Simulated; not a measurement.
A run of the program is set up as follows.

Contents of input:

```
crystal:
  lattice:
    - [0.0, 2.07968, 2.07968]
    - [2.07968, 0.0, 2.07968]
    - [2.07968, 2.07968, 0.0]
  atoms:
    - { symbol: Cr, position: [0.5, 0.5, 0.5], spin: 3.0 }
    - { symbol: B, position: [0.0, 0.0, 0.0] }
hamiltonian:
  xc: { exchange: pbe, correlation: pbe, exx: { coeff: 0.25, omega: 0.3 } }
  pseudopotentials: { kind: paw }
magnetization:
  spin_polarized: true
kpoints:
  mp_grid: { grid: [6, 6, 6] }
  band_path:
    path:
      - [[0.0, 0.0, 0.0], [0.5, 0.0, 0.5], [0.5, 0.25, 0.75], [0.375, 0.375, 0.75], [0.0, 0.0, 0.0], [0.5, 0.5, 0.5], [0.625, 0.25, 0.625], [0.5, 0.25, 0.75], [0.5, 0.5, 0.5], [0.375, 0.375, 0.75]]
      - [[0.625, 0.25, 0.625], [0.5, 0.0, 0.5]]
    npoints: 4
scf:
  occupations: { method: fermi_dirac, width: 0.05 }
  n_extra_bands: 6
output:
  forces: true
  stress: true
  eigenvalues: true
  fatbands: false
```

(1) Predict the pressure.

(2) Predict the band gap on the k mesh.

(3) What does it give for the net moment?

(4) What does it give for the site moments?

Results:

(1) 0.6 GPa.

(2) none (metal or under the smearing width).

(3) 1.16 μB per cell.

(4) Cr +1.25; B -0.19 μB.

Caveat: the k mesh is coarse (spacing up to 0.44 Å⁻¹), so the values aren't converged, least of all with exact exchange; the magnetic or orbital state may not be the lowest; a cell with one magnetic atom can't hold antiferromagnetic order, which such compounds often take; the PAW data sets come from PBE, with cores solved anew for the run's functional, which leaves a small shift of forces and pressure; the thresholds are loose for stress.

Run time: a run of the HSE03 band structure behind this (2 atoms in its input) needed 2.8 min of wall time on 2 threads of Arm Neoverse V2, with a peak memory of 0.69 GiB. Command: `dft run input.yaml --threads 2 --pin off --max-ram 5632MiB --backend cpu --events-out ev --progress --plain --runs-dir out`. The host was shared, so the time is rough. The program was a development build.
